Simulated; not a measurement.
All-electron LAPW under PBE, scalar-relativistic, energies extrapolated to zero smearing. Slabs are 1×1 cells cut from bulk crystals relaxed on PAW files, with atoms then relaxed, 16 to 20 Å of vacuum, a dipole correction, k spacings of 0.16 to 0.26 Å⁻¹ and smearing of 0.02 to 0.1 eV, without spin–orbit coupling or spin polarisation. The bulk type named needn't be the stable one, and no reconstruction is allowed.

```json
{"slab": "fcc Nb (110), 1 layer", "area (Å²)": "12.58", "γ (J/m²)": "3.13", "Φ (eV)": "4.31", "Δd12 (%)": "–"}
{"slab": "hcp Nb (10-10), 4 layers", "area (Å²)": "15.04", "γ (J/m²)": "1.76", "Φ (eV)": "4.36", "Δd12 (%)": "-100.3"}
{"slab": "bcc Nb (100), 4 layers", "area (Å²)": "10.96", "γ (J/m²)": "2.58", "Φ (eV)": "3.62", "Δd12 (%)": "-9.3"}
{"slab": "bcc Nb (111), 3 layers", "area (Å²)": "19.00", "γ (J/m²)": "2.57", "Φ (eV)": "?", "Δd12 (%)": "-47.2"}
{"slab": "bcc Nb (110), 1 layer", "area (Å²)": "7.75", "γ (J/m²)": "2.65", "Φ (eV)": "?", "Δd12 (%)": "–"}
{"slab": "bcc Nb (110), 3 layers", "area (Å²)": "7.75", "γ (J/m²)": "2.12", "Φ (eV)": "4.56", "Δd12 (%)": "-2.9"}
```

Problem. Fill in "Φ (eV)" for the row "bcc Nb (111), 3 layers".

Solution. 4.16.

Problem. Give the missing entry: row "bcc Nb (110), 1 layer", column "Φ (eV)".

Solution. 4.60.

Timing: 16 timed runs behind this took 7.7 s to 6.6 min of wall time each (median 81 s), on one thread of various Arm Neoverse and Intel Xeon processors. Launch command: `dft run input.yaml --threads 1 --pin off --max-ram 3584MiB --backend cpu --events-out ev --progress --plain --runs-dir out`. The hosts were shared, and the program was a development build.
